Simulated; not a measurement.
# TePt (Pm-3m): further runs, part 2 of 2

Earlier steps stand in the parts before.

## 4. Relaxation of cell and atoms, PBEsol0

Contents of input:

```
crystal:
  lattice:
    - [3.55919028, 0.0, 0.0]
    - [0.0, 3.55919028, 0.0]
    - [0.0, 0.0, 3.55919028]
  atoms:
    - { symbol: Pt, position: [0.0, 0.0, 0.0] }
    - { symbol: Te, position: [0.5, 0.5, 0.5] }
hamiltonian:
  xc: { exchange: pbesol, correlation: pbesol, exx: { coeff: 0.25 } }
  pseudopotentials: { kind: paw }
kpoints:
  mp_grid: { grid: [4, 4, 4] }
scf:
  occupations: { method: fermi_dirac, width: 0.05 }
output:
  forces: true
  stress: true
  eigenvalues: true
  write_density: true
  write_potential: true
  elf: true
  volumetric_format: npy
relax:
  f_tol: 0.01
  max_steps: 40
  cell: { stress_tol: 0.05 }
```

Potentials or basis: built-in PAW.

Output:

```text
GPUs: using 1 of 1 available (devices: 1).
Engine: dft, x86_64-unknown-linux-gnu
Pseudopotentials: kind: paw
Pseudopotential: Pt, paw, valence charge 18, recommended cutoff 420 eV (normal), Pt.paw
Pseudopotential: Te, paw, valence charge 16, recommended cutoff 420 eV (normal), Te.paw
Functional definition: unnamed
  parameter a_1 = 0.25
  exchange = (1 - a_1)*pbe_x(mu = 0.12345679012345678) + a_1*exact_x
  correlation = pbe_c(beta = 0.046)
device memory: the entry about to start is reckoned to put 0.5 GiB on a device that reports 53.5 GiB free (of which the cap on the GPU budget leaves the run 18.0 GiB)
GPU FFT provider: cuFFT
GPU libraries: cuBLAS 13.8.2, cuFFT 12.4.0, cuSOLVER 12.3.4
Crystal: 2 atoms, lattice volume = 45.087 Å³
Basis set: ecut = 420 eV, 895 PW (Γ), exchange–correlation on 48×48×48 points (8 copies of the dense FFT grid, shifted against one another)
Bands: 21, of which v1, the nominal top of the filled ones, is band 17 counted from 1 (16 counted from 0)
Symmetry: 48 space group operations
Space group: Pm-3m (ITA 221), of the structure as read, at distance tolerance 3.6e-5 Å
k-points: 10 of 64
Non-local potential: Pt, projectors of the file, l = 0: 3, l = 1: 2, l = 2: 2, l = 3: 1
Non-local potential: Te, projectors of the file, l = 0: 2, l = 1: 2, l = 2: 2, l = 3: 2
PAW form: soft (Blöchl's): semilocal exchange-correlation on the pseudo side does not see the compensation charge
PAW frozen core: Pt, regenerated for the run's functional, and the local potential with it (the file was generated under x = pbe(κ = 0.804, μ = 0.2195149727645171), c = pbe(β = 0.06672455060314922))
PAW frozen core: Te, regenerated for the run's functional, and the local potential with it (the file was generated under x = pbe(κ = 0.804, μ = 0.2195149727645171), c = pbe(β = 0.06672455060314922))
PAW one-centre angular grid: Pt, 590 points (default); XC on 64 Gauss nodes
PAW one-centre angular grid: Te, 590 points (default); XC on 64 Gauss nodes
Initial density: superposition of atomic densities (neutral atoms: chi_scale 0, normalization atom), corrected by the library's trained network
Initial wavefunctions: pseudopotential atomic-orbital guess
GPU buffer pool allocated for 13824 grid points (all kernels)
GPU transforms: local potential and band sums: pruned to the plane-wave sphere, on 24×24×24
Functional: x = pbesol(κ = 0.804, μ = 0.12345679012345678), c = pbesol(β = 0.046), warm-up for x = 0.75 pbesol(κ = 0.804, μ = 0.12345679012345678) + 0.25 exact, c = pbesol(β = 0.046)
SCF iter   1: F=—  HF=-19284.780419 eV  |F-HF|=—  |Δ(HF+E_count)|=         —  Δρ=4.90e-3  dr2=1.07e-2  ethr=1.77e-3  ⟨swp⟩=7.9  Hψ=844  notcnv=0
preconditioner: auto → Kerker (q_TF=auto, 2.603 Å⁻¹)  [metal: Δε(μ)=0.111 eV  Ē_g=8.061 eV  σ=0.050 eV  W_gap=0.49  n_scr=18 (ndim 8)  ℏωp=22.1 eV  f_vac=0.000  D(μ)=2.61/eV (n_scr^D=26)]
[... 294 lines left out ...]
Stability not checked: this state was not tested for a lower state beside it, because the functional holds exact exchange (a hybrid, or Hartree-Fock), whose exchange loop this test does not read (fock_operator; see scf.lower_state_search)
Free energy (F): -19348.781774 eV
Frozen-core exchange: fock
Harris-Foulkes:  -19348.781774 eV  (|F-HF|=0.00e0)
Internal energy: -19348.778771 eV  (E = F + TS)
E sigma→0 (E₀):  -19348.780273 eV
Entropy (-TS):   -0.003003 eV (-1.502 meV/atom)
Fermi energy:    18.104630 eV
--- Per-component energies (eV) ---
  E_band       = -430.717423
  E_kinetic    = 823.489755
  E_local      = -2480.437998  (includes V_loc(G=0)·N_el)
  E_nonlocal   = -101.863334
  E_hartree    = 1249.318262
  E_xc         = -297.440961
  E_vxc        = -315.086642  (∫ρ·V_xc dr)
  E_exx        = -123.352150  (= α·E_x^exact, valence–valence)
  E_paw        = -13929.116471  (= ΣΔE_a)
  E_vpaw       = -608.751431  (= ΣTr[D̂ρ^β])
  E_aug_tail   = -0.000033  (compensation charges beyond the density's cutoff)
  E_ewald      = -4487.653895
  E_core_change = -1.721946  (= ΣΔE_core)
  E_smearing   = -0.003003  (= −TS)
  E_closure    = -0.000000  (closes the sum)
  Σ components = -19348.781774   (vs F -19348.781774, Δ=-3.64e-12)
--- Forces (eV/Å), atoms counted from 1 ---
  atom   1  Pt     0.00000000     0.00000000     0.00000000
  atom   2  Te    -0.00000000    -0.00000000     0.00000000
  max |Σ_I F_I| component: 4.74e-26 eV/Å
--- Stress (GPa, compression-positive) ---
       -0.005968       0.000000       0.000000
        0.000000      -0.005968       0.000000
        0.000000       0.000000      -0.005968
  P = ⅓ Tr σ = -0.0060 GPa (-0.060 kbar)
--- Band table (eV; the first three rows and the last of 10) ---
  k-point 0: bands = ["-84.7178", "-37.7021", "-37.7021", "-37.7021", "-23.1282", "-23.1282", "-23.0905", "-23.0905", "-23.0905", "1.2014", "12.3067", "12.3067", "14.7196", "14.7196", "14.7196", "16.4467", "16.4467", "16.4467", "19.9899", "26.2586", "26.2586"]
  k-point 1: bands = ["-84.7173", "-37.7189", "-37.7020", "-37.7020", "-23.1274", "-23.1104", "-23.0952", "-23.0952", "-23.0900", "2.0157", "10.6266", "12.5008", "13.3371", "13.3371", "14.6928", "14.7305", "19.2457", "19.2457", "22.4535", "25.1896", "28.8365"]
  k-point 2: bands = ["-84.7170", "-37.7361", "-37.7005", "-37.7005", "-23.1266", "-23.0990", "-23.0990", "-23.0929", "-23.0894", "3.3279", "7.8799", "12.6584", "12.6584", "12.7131", "14.7499", "15.5569", "21.7080", "21.7080", "23.9837", "24.2665", "25.3536"]
  k-point 9: bands = ["-84.7163", "-37.7308", "-37.7308", "-37.7308", "-23.1085", "-23.1085", "-23.1085", "-23.0736", "-23.0736", "6.4664", "9.7548", "9.7548", "9.7548", "15.6005", "15.6005", "19.6194", "19.6194", "19.6194", "20.1000", "20.1000", "20.1000"]
--- Relaxed structure (4 steps of the walk, 4 accepted, 1 SCFs on fresh bases) ---
  F+E_penalty+E_count = -19348.78177431 eV   max|allowed force component| = 3.447e-26 eV/Å   (the final SCF, on the basis selected at the relaxed cell)
  cell:  # Å, volume = 38.6580 Å³
    - [3.3812700127946433, -6.098778157226247e-34, 1.9259299443872356e-34]
    - [-9.308661397871638e-34, 3.3812700127946433, 0.0]
    - [2.5679065925163143e-34, 0.0, 3.3812700127946433]
  atoms:
    - { symbol: Pt, position: [-1.4204259132828594e-34, -1.1273221533847445e-36, -6.76393292038639e-36] }
    - { symbol: Te, position: [0.5, 0.5, 0.5] }
```

v_z.tsv:

```text
# z_ang	v_es[eV]	v_tot[eV]
# format = dft-planar-average/11
# xc	{"exchange":"pbesol","correlation":"pbesol","exx":{"coeff":0.25,"omega":null}}
# density_cutoff_ev	1680
# datasets	Pt=:simpson_from_first_knot:soft:fock:shift=-937721	Te=:simpson_from_first_knot:soft:fock:shift=-1325009
# lattice	3.381270013	-0.000000000	0.000000000
# lattice	-0.000000000	3.381270013	0.000000000
# lattice	0.000000000	0.000000000	3.381270013
# sites	2
# site	78	-0.000000000	-0.000000000	-0.000000000
# site	52	1.690635006	1.690635006	1.690635006
0.000000	5.019924e0	-5.620505e0
0.140886	5.424123e0	-5.133066e0
0.281773	6.580152e0	-3.761935e0
0.422659	8.289030e0	-1.757265e0
0.563545	1.018478e1	4.681865e-1
0.704431	1.161497e1	2.192092e0
[... 16 lines left out ...]
3.099498	6.580152e0	-3.761935e0
3.240384	5.424123e0	-5.133066e0
```

Run time: 29 s. Hardware: 1 × NVIDIA H100 80GB HBM3 with 2 threads of AMD EPYC 7R13 (Zen 3), shared host; peak memory 1.8 GiB.

What came out:

```
Free energy                            : -19348.7818 eV
Relaxed volume                         : 19.33 Å³/atom
Relaxed cell                           : a = 3.381 Å, b = 3.381 Å, c = 3.381 Å, α = 90.00°, β = 90.00°, γ = 90.00°
Space group after relaxing (to 0.05 Å) : Pm-3m (No. 221)
Energy gained by relaxing              : 196.1 meV/atom
Ionic steps                            : 5
Pressure after relaxing                : 0.0 GPa
Band gap on the k mesh                 : none (metal or under the smearing width)
```

The path:
| step | energy change (eV) | largest force (eV/Å) | volume (Å³) |
| --- | --- | --- | --- |
| 1 | 0.0000 | 0.0000 | 45.09 |
| 2 | -0.3941 | 0.0000 | 38.81 |
| 3 | -0.3944 | 0.0000 | 38.60 |
| 4 | -0.3944 | 0.0000 | 38.66 |
| 5 | -0.3922 | 0.0000 | 38.66 |

Final structure:
```cif
data_structure
_symmetry_space_group_name_H-M 'P 1'
_symmetry_Int_Tables_number 1
_cell_length_a 3.3813
_cell_length_b 3.3813
_cell_length_c 3.3813
_cell_angle_alpha 90.000
_cell_angle_beta 90.000
_cell_angle_gamma 90.000
_cell_volume 38.66
loop_
_atom_site_label
_atom_site_type_symbol
_atom_site_fract_x
_atom_site_fract_y
_atom_site_fract_z
_atom_site_occupancy
Pt1 Pt 0.00000 0.00000 0.00000 1
Te1 Te 0.50000 0.50000 0.50000 1
```

Levels at points of the mesh, in eV from the Fermi level:
```csv
k point,band 14,band 15,band 16,band 17,band 18,band 19,band 20,band 21
"(0.00, 0.00, 0.00)",-3.38,-3.38,-1.66,-1.66,-1.66,1.89,8.15,8.15
"(0.00, 0.00, -0.50)",-5.39,-3.35,-2.55,3.60,3.60,5.88,6.16,7.25
"(0.00, -0.50, -0.50)",-4.25,-4.25,-2.65,-2.54,-0.03,1.63,9.44,9.44
"(-0.50, -0.50, -0.50)",-2.50,-2.50,1.51,1.51,1.51,2.00,2.00,2.00
```

Caveat: the k mesh is coarse (spacing up to 0.44 Å⁻¹), so the values aren't converged, least of all with exact exchange; the plane-wave basis is chosen anew once the cell has moved, so the energies of steps on either side of that aren't comparable; the PAW data sets come from PBE, with cores solved anew for the run's functional, which leaves a small shift of forces and pressure. The run has no spin-orbit coupling, so splittings on Pt, Te are missing.

## 5. Single point, B3LYP

Changes to input since step 4:

```diff
@@ -9,3 +9,3 @@
 hamiltonian:
-  xc: { exchange: pbesol, correlation: pbesol, exx: { coeff: 0.25 } }
+  xc: b3lyp
   pseudopotentials: { kind: paw }
@@ -23,5 +23 @@
   volumetric_format: npy
-relax:
-  f_tol: 0.01
-  max_steps: 40
-  cell: { stress_tol: 0.05 }
```

Wall time 8.6 s (1 × NVIDIA H100 80GB HBM3 with 2 threads of AMD EPYC 7R13 (Zen 3), shared host); peak memory 1.8 GiB.

Results (log left out):

```
Free energy            : -19530.9938 eV
Pressure               : -6.2 GPa
Band gap on the k mesh : none (metal or under the smearing width)
```

Levels at points of the mesh, in eV from the Fermi level:
| k point | band 13 | band 14 | band 15 | band 16 | band 17 | band 18 | band 19 | band 20 | band 21 |
| --- | --- | --- | --- | --- | --- | --- | --- | --- | --- |
| (0.00, 0.00, 0.00) | -2.70 | -2.70 | -2.70 | -1.42 | -1.42 | -1.42 | 0.71 | 7.92 | 7.92 |
| (0.00, 0.00, -0.50) | -4.35 | -4.15 | -2.67 | -2.13 | 2.52 | 2.52 | 5.23 | 5.92 | 6.66 |
| (0.00, -0.50, -0.50) | -4.46 | -3.32 | -3.32 | -2.39 | -2.19 | -0.03 | 1.00 | 9.12 | 9.12 |
| (-0.50, -0.50, -0.50) | -6.69 | -2.10 | -2.10 | 1.38 | 1.38 | 1.38 | 2.23 | 2.23 | 2.23 |

Caveat: the k mesh is coarse (spacing up to 0.44 Å⁻¹), so the values aren't converged, least of all with exact exchange; the PAW data sets come from PBE, with cores solved anew for the run's functional, which leaves a small shift of forces and pressure; the thresholds are loose for stress.

## 6. The runs side by side

```tsv
task	level	spin	cell	gap on the mesh (eV)	pressure (GPa)
single point	PBE0	SOC, no magnetisation	as given	none	-13.1
single point	PBEsol0	off	as given	none	-16.6
relaxation of cell and atoms	PBEsol0	off	relaxed	none	0.0
single point	B3LYP	off	as given	none	-6.2
```

Alike in all rows: potentials or basis built-in PAW; k mesh 4 × 4 × 4; cutoff (eV) 420; smearing fermi-dirac 0.05 eV; the mesh is coarse, so values aren't converged.

Caveats: all runs use coarse meshes; the PAW data sets come from PBE, with cores solved anew for the run's functional, which leaves a small shift of forces and pressure; the thresholds are loose for stress (some runs); so large a pressure means that the cell lies far from this level's equilibrium, or that cutoff or potentials fall short (some runs); the plane-wave basis is chosen anew once the cell has moved, so the energies of steps on either side of that aren't comparable (some runs).

Absolute energies hang on the potentials; compare differences alone.
